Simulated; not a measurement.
# Structures of YCl$_{2}$: which is lowest?

Plane-wave DFT with scalar-relativistic PAW potentials, cutoff 420 eV, Γ-centred meshes chosen by cell and gap, Gaussian smearing with energies taken to zero width. Every cell was relaxed (cell and atoms) in a run of its own, within the symmetry of its start. Functional: PBE.

Relaxed structures (starts from databases or built by putting these elements on another compound's sites):
A. I4/mcm, 6 atoms in the computed cell, a = 6.541 Å, c = 6.520 Å; sites (symmetry × multiplicity) Y 422 × 4, Cl m.2m × 8; start: built
B. I4_1/amd, 6 atoms in the computed cell, a = 3.390 Å, c = 29.111 Å; sites (symmetry × multiplicity) Y -4m2 × 4, Cl 2mm. × 8; start: built

**Question.** Rank them by energy. Could pressure change the order?

**Answer.**
| structure | group | E − E(lowest) (meV/atom) | V (Å³/atom) | gap on mesh (eV) |
| --- | --- | --- | --- | --- |
| B | I4_1/amd | 0.0 | 27.87 | 0.00 |
| A | I4/mcm | 78 | 23.25 | 0.00 |

B is lowest, 78 meV/atom under A. A is denser by 4.63 Å³/atom, so pressure favours it: ΔE/ΔV, with ΔE in eV and 1 eV/Å³ = 160.2 GPa, gives about 2.7 GPa for equal enthalpy if both cells were rigid, a rough figure since the two compress differently. Without a dispersion term the weakly bound lowest cell is too large, so ΔV and this pressure are artefacts in part: a slight pressure closes the gap between layers first. Other structures may lie lower than all of these, and vibrations aren't counted.

Run times: of two timed runs behind this (PBE cell relaxation; inputs of 6 atoms), the shorter needed 30 s of wall time and the longer 2.6 min, on one thread of Intel Xeon 6975P-C (Granite Rapids). Launch command: `dft run input.yaml --threads 1 --pin off --max-ram 2560MiB --backend cpu --events-out ev --progress --plain --runs-dir out`. The hosts were shared, so the times are rough. The program was a development build.
